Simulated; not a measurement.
# Calculated Hg-201 nuclear quadrupole resonance for HgTe under strain

Cell: an entry of the Crystallography Open Database (COD), relaxed with PBE at fixed cell and then changed (z compressed by 1 %, ions relaxed).

```cif
data_structure
_symmetry_space_group_name_H-M 'P 1'
_symmetry_Int_Tables_number 1
_cell_length_a 4.1110
_cell_length_b 4.1110
_cell_length_c 4.1316
_cell_angle_alpha 59.834
_cell_angle_beta 59.834
_cell_angle_gamma 60.332
_cell_volume 49.37
loop_
_atom_site_label
_atom_site_type_symbol
_atom_site_fract_x
_atom_site_fract_y
_atom_site_fract_z
_atom_site_occupancy
Hg1 Hg 0.00000 0.00000 0.00000 1
Te2 Te 0.50000 0.50000 0.50000 1
```

Sites (sets of like atoms) are named by element and the number of their first atom in this list.

Method: Kohn–Sham DFT, PBE, plane waves and PAW, scalar-relativistic, 420 eV cutoff, Γ-centred 14×14×14 k-points, Fermi–Dirac smearing 0.05 eV.

Hg-201: I = 3/2, Q = 387.0 mb (year-2017 value). Static lattice, zero field.

Q: At which frequencies do the Hg-201 NQR lines lie?

A: For I = 3/2 there is one line, ν = (|C_Q|/2)(1 + η²/3)^½.

```csv
site,atoms,V_zz (10²¹ V/m²),C_Q (MHz),η,line frequencies (MHz)
Hg,1,-1.17,-10.9,0.00,5.47
```

An axis of threefold or higher order runs through Hg, so V_zz lies along it and η is zero.

With no gap above 0.1 eV, as in a metal, the gradients can converge slowly in k. Spin–orbit coupling is left out, which by the program's warning shifts gradients at and beside heavy atoms such as Hg by some per cent, and by up to a factor of two. At this changed cell the PBE pressure is 11 GPa.

The relaxation (1 step) took 12 s of wall time (12 s of CPU time) and 0.61 GiB at its peak, on 1 thread of Intel Xeon Platinum 8375C CPU @ 2.90GHz (Ice Lake) (x86_64; 16 cores open to the job, memory cap 3.0 GiB, no GPU), a shared host with a load of 0.6 a core.
